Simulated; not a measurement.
The calculation used an electronic-structure code, DFT PBE, scalar-relativistic, plane waves, PAW. Settings: cutoff 420 eV, Γ-centred meshes spaced at most about 0.3 Å⁻¹, and about 0.25 Å⁻¹ or finer for metals (2π included), Gaussian smearing. No spin polarisation.

These are static total energies at zero pressure.

Question: Order these relaxed structures of TiTeAs₃ by energy, lowest first, with the energy over the lowest of them.
A. Space group Pmmm (No. 47), orthorhombic, a = 3.045 Å, b = 4.112 Å, c = 9.182 Å. Ti has 6 As at 2.56–2.62 Å and 2 Ti at 3.05 Å; Te has 4 As at 2.85 Å and 2 Te at 3.05 Å; around As on a site of symmetry mm2 lie 1 Ti at 2.62 Å, 2 Te at 2.85 Å and 2 As at 3.05 Å; As on a site of symmetry mmm has 4 Ti at 2.56 Å and 2 As at 3.05 Å.
B. Space group P4mm (No. 99), tetragonal, a = 4.193 Å, c = 7.425 Å. Ti is surrounded by 4 As at 2.57 Å and 4 As at 3.05 Å; around Te lie 4 As at 2.87 Å and 1 As at 3.25 Å; As on a site of symmetry 2mm has 2 Ti at 2.57 Å, 2 Te at 2.87 Å and 6 As at 2.97–3.04 Å; As on a site of symmetry 4mm is surrounded by 4 As at 3.04 Å, 4 Ti at 3.05 Å and 1 Te at 3.25 Å.
C. Space group Pm-3m (No. 221), cubic, a = 4.930 Å. Around Ti lie 6 As at 2.47 Å; around Te lie 12 As at 3.49 Å; As has 2 Ti at 2.47 Å, 4 Te at 3.49 Å and 8 As at 3.49 Å.

Answer: A (0 meV/atom), B (97 meV/atom), C (230 meV/atom). Forms: A Pmmm; B P4mm; C cubic perovskite type, Pm-3m. Counting As atoms around Te and Ti (those within 1.25 times the shortest such distance or 1.15 times the sum of covalent radii, 1.27 where that leaves under three; a plus sign parts nearer from farther groups; the shortest distance is added where it exceeds 1.18 times the sum of covalent radii): A has Ti 6, Te 4; B has Ti 4+4, Te 4+1; C has Ti 6, Te 12 from 3.5 Å. All come from invented guesses.

Spin–orbit coupling, which can matter for Te, is left out. Cells relaxed within their symmetry can be saddle points. Some structure types and database cells were kept out of the candidates from the start, so a known form may be missing.
